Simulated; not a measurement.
Structure: SiSnHF as a chair-type functionalised monolayer, at its r2SCAN minimum. In-plane lattice: a = 4.353 Å, b = 4.353 Å, γ = 120.0°; thickness between the outer nuclei 4.09 Å. Around Si lie 1 H at 1.50 Å and 3 Sn at 2.60 Å; around Sn lie 1 F at 1.92 Å and 3 Si at 2.60 Å; around H lie 1 Si at 1.50 Å and 6 H at 4.35 Å; around F lie 1 Sn at 1.92 Å.

```yaml
crystal:
  lattice:
    - [4.35326, 0.00000, 0.00000]
    - [-2.17663, 3.77003, 0.00000]
    - [0.00000, 0.00000, 31.80547]
  atoms:
    - { symbol: Si, position: [0.33333, 0.66667, 0.32525] }
    - { symbol: Sn, position: [0.66667, 0.33333, 0.30410] }
    - { symbol: H, position: [0.33333, 0.66667, 0.37236] }
    - { symbol: F, position: [0.66667, 0.33333, 0.24383] }
```
The sheet repeats along a and b alone.

3 runs of a plane-wave code on this cell differ in the functional (and in the settings that go with it). Levels are in eV from each run's valence top; v1 is the last filled band, c1 the first empty one.

Run A, mean stress 0.0 N/m (compression positive):
```
point     v2     v1    c1    c2
    Γ   0.00   0.00  1.21  3.66
    M  -2.64  -1.21  2.09  3.61
    K  -2.57  -2.31  3.92  5.23
```

Run B, mean stress -0.7 N/m (compression positive):
```
point     v2     v1    c1    c2
    Γ   0.00   0.00  0.83  3.11
    M  -2.41  -1.13  1.74  3.10
    K  -2.34  -2.17  3.38  4.67
```

Run C, mean stress +0.6 N/m (compression positive):
```
point     v2     v1    c1    c2
    Γ   0.00   0.00  0.95  3.19
    M  -2.44  -1.13  1.85  3.26
    K  -2.38  -2.15  3.53  4.85
```

Problem. Match the runs to LDA, PBE, r2SCAN.

Solution. A is r2SCAN, B is LDA, C is PBE. In order of the gap: LDA 0.83, PBE 0.95, r2SCAN 1.21 eV. The stress vanishes for r2SCAN, which relaxed the cell.

(Calculated; spin-unpolarised; the phase may be known or hypothetical.)

Spin-orbit coupling is left out, which matters wherever the heavy atoms make up the band edges.

For some runs the program warns that the potential is rough where the density is thin, which bears on empty states near the vacuum.

Wall time of the runs with 4 atoms in the input: LDA single point, 7.5 s; PBE band structure, 12 s; r2SCAN single point, 16 s; PBE relaxation, 21 s; r2SCAN relaxation, 34 s. They ran on 4 threads of Arm Neoverse V2. Launch command: `dft run input.yaml --threads 4 --pin off --max-ram 5529MiB --backend cpu --events-out ev --progress --plain --runs-dir out`. The times give a sense of scale, and aren't a controlled comparison. The hosts were shared with other jobs. The program was a development build.
